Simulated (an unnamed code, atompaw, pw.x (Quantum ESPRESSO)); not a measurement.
**Equation-of-state test of one PAW (atompaw) potential (promethium)**

atompaw 4.2.0.5 input, output lines left out:

```
Pm 61
GGA-PBE scalarrelativistic loggrid 2001 logderivrange -5 5 251
6 6 5 4 0 0
6 1 0
5 2 0
4 3 5
0 0 0
c
c
c
c
v
v
c
c
c
v
v
c
c
v
v
3
3.00 2.75 2.05 2.50
n
n
y
1.95
n
y
1.25
n
custom polynom gramschmidtortho sinc
bessel
1.95
2.15
3.00
3.00
3.00
2.95
1.75
1.75
```

Atomic tests: cutoffs needed: 55 Ry and 90 Ry (the cutoffs (Ry, on a coarse ladder) from which the occupation-weighted sum of valence levels, in a spherical-Bessel basis at the reference potential, stays within 10 and 1 mRy of its value at 400 Ry); ghost test: no extra level below or beside the all-electron valence levels (s, p, d, f tested) (spherical-Bessel basis up to 400 Ry, 20 bohr box); lowest eigenvalue of the overlap operator: 0.22 (s channel).

Crystal test: diamond Pm in pw.x 7.5, no spin, 8³ k-points, Fermi–Dirac smearing 0.01 Ry, cutoffs 110/900 Ry. The reference is all-electron LAPW (unnamed code) with the same functional, mesh and smearing; V0 and B0 come from Birch–Murnaghan fits to the pressures at five volumes. Errors are pseudo minus all-electron; Δ is the rms difference of the E(V) curves that follow from these fits, minima aligned, over ±6 % about the mean V0. Mesh and smearing are coarse, so the numbers serve the comparison and aren't converged zero-temperature values; the lattice is a test structure that the element need not adopt. Spin polarisation and strong correlation are left out, which matters for this element.

All-electron: a0 = 5.605 Å (V0 = 22.01 Å³/atom), B0 = 111.9 GPa.

Q: How far does the potential miss the all-electron equation of state?

A: mean pressure error (GPa): +4.13; a0 (Å): 5.672; a0 error (%): +1.20; B0 error (%): -8.4; Δ (meV/atom): 18.8. The largest radius (3.00 bohr) exceeds half the bond length (2.29 bohr), so the spheres overlap, which is one possible source of error among others. This is a poor potential for the solid.

```csv
V (Å³/atom),P all-electron (GPa),P pseudo (GPa)
20.917,6.57,11.50
21.468,2.99,7.48
22.018,-0.05,3.98
22.568,-2.62,1.14
23.119,-4.79,-1.34
```

Q: At the middle volume, how do free energy and pressure move when the wave cutoff is lowered (ecutrho held at 900 Ry)?

A:

| cutoff (Ry) | shift of F (meV/atom) | shift of P (GPa) |
| --- | --- | --- |
| 50 | +175.3 | -2.60 |
| 66 | +22.4 | -0.84 |
| 88 | +9.1 | -0.25 |

The run at the middle volume (29 k-points, 17 iterations) took about 4 min on one core of a shared host (Intel(R) Xeon(R) 6975P-C, 192 threads, 756 GiB, load 80).
